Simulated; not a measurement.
## SnRu, all-electron reference calculation

Cell: artificial SnRu in the rock-salt structure (cell doubled), strained and with atoms displaced.

Level of theory: PBE (LAPW, all electrons, scalar relativity, no spin–orbit coupling, Dirac core shells, point nucleus). k-points 1×3×3 Γ-centred, Fermi–Dirac smearing of 0.15 eV. The mesh is coarse, so the numbers hold for this sampling and aren't converged over the zone. In metals such a mesh can move stress, forces and moments by their own size. No spin polarisation.

Extended XYZ with forces in eV/Å (pressure in GPa):

```xyz
4
Lattice="-5.3045 0.2741 5.2417 -0.0378 2.9415 2.7201 -2.7895 2.9795 -0.0002" Properties=species:S:1:pos:R:3:forces:R:3 pbc="T T T" pressure=-3.26
Sn   -4.1164    3.7481    2.7369   -0.8315    0.0608   -0.5621
Ru   -6.7812    6.7479    5.2892   -0.0727   -0.1372    1.0681
Sn   -6.7661    3.9429    5.4095   -0.1143   -0.1779   -0.5941
Ru   -9.6938    6.9311    8.0476    1.0186    0.2543    0.0881
```

Stress (GPa; xx, yy, zz, yz, xz, xy; compression positive): 1.17, -12.96, 2.02, 0.35, 1.44, -0.83.

# Sn₃Ru, all-electron reference calculation

System: artificial Sn₃Ru in the ReO3 structure, strained and with atoms displaced.

Method: DFT, PBE, all-electron full-potential LAPW, scalar-relativistic, point nucleus. k-points 2×2×2 (shift 0.5, 0.5, 0.5 mesh steps), Fermi–Dirac smearing of 0.15 eV. The mesh is coarse, so the numbers hold for this sampling and aren't converged over the zone. For a metal, stress, forces and moments on so few k-points can be far from the converged ones. Spin-restricted. Thinly bonded d atoms may carry moments, which this run forbids. Atoms are numbered as listed.

Lattice vectors (Å):
```
 4.9207 -0.0606 -0.1122
-0.0606  5.2689  0.0867
-0.1122  0.0867  5.2209
```

```json
{"atom": "Ru1", "x": "0.4682", "y": "0.0467", "z (fractional)": "0.6860"}
{"atom": "Sn2", "x": "0.0412", "y": "0.0865", "z (fractional)": "0.6835"}
{"atom": "Sn3", "x": "0.4864", "y": "0.5362", "z (fractional)": "0.6668"}
{"atom": "Sn4", "x": "0.5221", "y": "0.0338", "z (fractional)": "0.1884"}
```

```csv
atom,Fx (eV/Å),Fy (eV/Å),Fz (eV/Å)
Ru1,10.620,-1.490,-0.388
Sn2,-10.810,0.700,0.275
Sn3,0.155,1.024,0.084
Sn4,0.035,-0.234,0.028
```

Stress xx yy zz yz xz xy in GPa, positive in compression: 24.66 -1.13 -1.27 0.55 -1.20 -3.18.

The all-electron free energy E − TS (its zero hangs on the relativistic scheme and nucleus) is -627576.229 eV. The pressure is 7.42 GPa and the largest force is 10.836 eV/Å.
